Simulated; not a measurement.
The system is CrN.

```xyz
4
Lattice="2.6065 2.6065 0.0000 -2.6065 2.6065 0.0000 0.0000 0.0000 2.6065" Properties=species:S:1:pos:R:3 pbc="T T T"
Cr    0.0000    0.0000    0.0000
Cr    0.0000    2.6065    0.0000
N     1.3032    1.3032    1.3032
N    -1.3032    1.3032    1.3032
```

The cell comes from a database or a generator and needn't be the stable form of this composition.

The cell isn't the ideal one: another cell of the same crystal, with 4 atoms.

Base run:

- Program: an electronic-structure code
- Functional: PBEsol
- Potentials or basis: built-in PAW
- Cutoff: 420 eV (not typed: the program's choice for these potentials)
- k mesh: 5 × 5 × 7
- Occupations: gaussian, width 0.05 eV
- Spin: collinear spin, antiferromagnetic start
- Starting moments: [3.0, -3.0, 0.0, 0.0] μB
- Hubbard terms: Cr d U = 4 eV

Its results: band gap on the k mesh none (metal or under the smearing width); pressure 4.4 GPa; net moment 0.00 μB per cell; site moments Cr +2.94, -2.94; N +0.00 μB.

The run is repeated on the same cell with these changes: hubbard terms from Cr d U = 4 eV to Cr d U = 2 eV. What comes out?

Band gap on the k mesh none (metal or under the smearing width); pressure -9.1 GPa; net moment 0.00 μB per cell; site moments Cr +2.60, -2.60; N -0.00 μB.

Caveats: the magnetic or orbital state may not be the lowest; the PAW data sets come from PBE, with cores solved anew for the run's functional, which leaves a small shift of forces and pressure.

Of two timed runs behind this (PBEsol+U single point; inputs of 4 atoms), the shorter needed 5.9 s of wall time and the longer 6.3 s, on 2 threads of Intel Xeon at 2.7 GHz. Launch command: `dft run input.yaml --threads 2 --pin off --max-ram 5632MiB --backend cpu --events-out ev --progress --plain --runs-dir out`. The hosts were shared with other jobs. The program was a development build.
